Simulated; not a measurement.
A crystal relaxed with r2SCAN in a plane-wave code has space group Pmm2 (No. 25) and a = 4.064 Å, b = 8.084 Å, c = 4.125 Å.

```tsv
atom	site	x	y	z
Xx	2h	0.5000	0.2558	0.4207
Sn	1a	0.0000	0.0000	0.9274
O	1c	0.5000	0.0000	0.9272
O	2g	0.0000	0.2583	0.9352
O	1a	0.0000	0.0000	0.4285
Ti	1b	0.0000	0.5000	0.8961
O	1d	0.5000	0.5000	0.9346
O	1b	0.0000	0.5000	0.4543
```

r2SCAN gives an indirect gap of 2.71 eV, from U to Γ; the least direct gap is 3.15 eV at Γ. With HSE06 the valence top lies at U and the conduction bottom at Γ, 3.67 eV higher; the smallest vertical gap, at Γ, is 4.10 eV. PBE gives an indirect gap of 2.13 eV, from U to Γ; the least direct gap is 2.57 eV at Γ. Meshes: r2SCAN 6×4×6, HSE06 4×2×4, PBE 6×4×6. r2SCAN's ε∞ is 4.9, 4.8 and 4.6 along x, y and z.

**Question.** Which element is Xx?
A. Sr
B. Mg
C. Ba
D. Ca

**Answer.** C. Xx is Ba: a 10-atom cell of Ba₂TiSnO₆ built on tetragonal BaTiO3 (relaxed group Pmm2). Around Ba lie 12 O at 2.81–2.94 Å; around Sn lie 6 O at 2.03–2.09 Å; around O lie 2 Sn at 2.03 Å and 4 Ba at 2.90–2.94 Å; around O lie 1 Ti at 1.96 Å and 1 Sn at 2.09 Å and 4 Ba at 2.85–2.94 Å; around O lie 2 Sn at 2.06–2.07 Å and 4 Ba at 2.90 Å; around Ti lie 6 O at 1.82–2.30 Å; around O lie 2 Ti at 2.04 Å and 4 Ba at 2.81–2.90 Å; around O lie 2 Ti at 1.82–2.30 Å and 4 Ba at 2.84 Å.

Spin-unpolarised throughout. Whether this structure exists isn't addressed.

Spin-orbit coupling is left out, which matters wherever the heavy atoms make up the band edges.

The meshes of the hybrids are coarse, so their gaps aren't converged to the digits shown.

For a response run the program warns that the ground state's bands aren't all converged, so ε∞ carries an extra error.

Run times: 7 timed runs behind this (inputs of 10 atoms) needed 27 s to 2.9 min of wall time each (median 1.9 min), on 2 threads of AMD EPYC 7R13 (Zen 3), plus one NVIDIA H100 GPU for 3 of the runs. For example: PBE band structure, 27 s on 2 threads; r2SCAN single point, 33 s on 2 threads; HSE06 single point, 1.9 min on one NVIDIA H100 GPU, with 2 threads; PBE relaxation, 2.4 min on 2 threads; r2SCAN relaxation, 2.9 min on 2 threads. The times give a sense of scale, and aren't a controlled comparison. The hosts were shared, and the program was a development build.
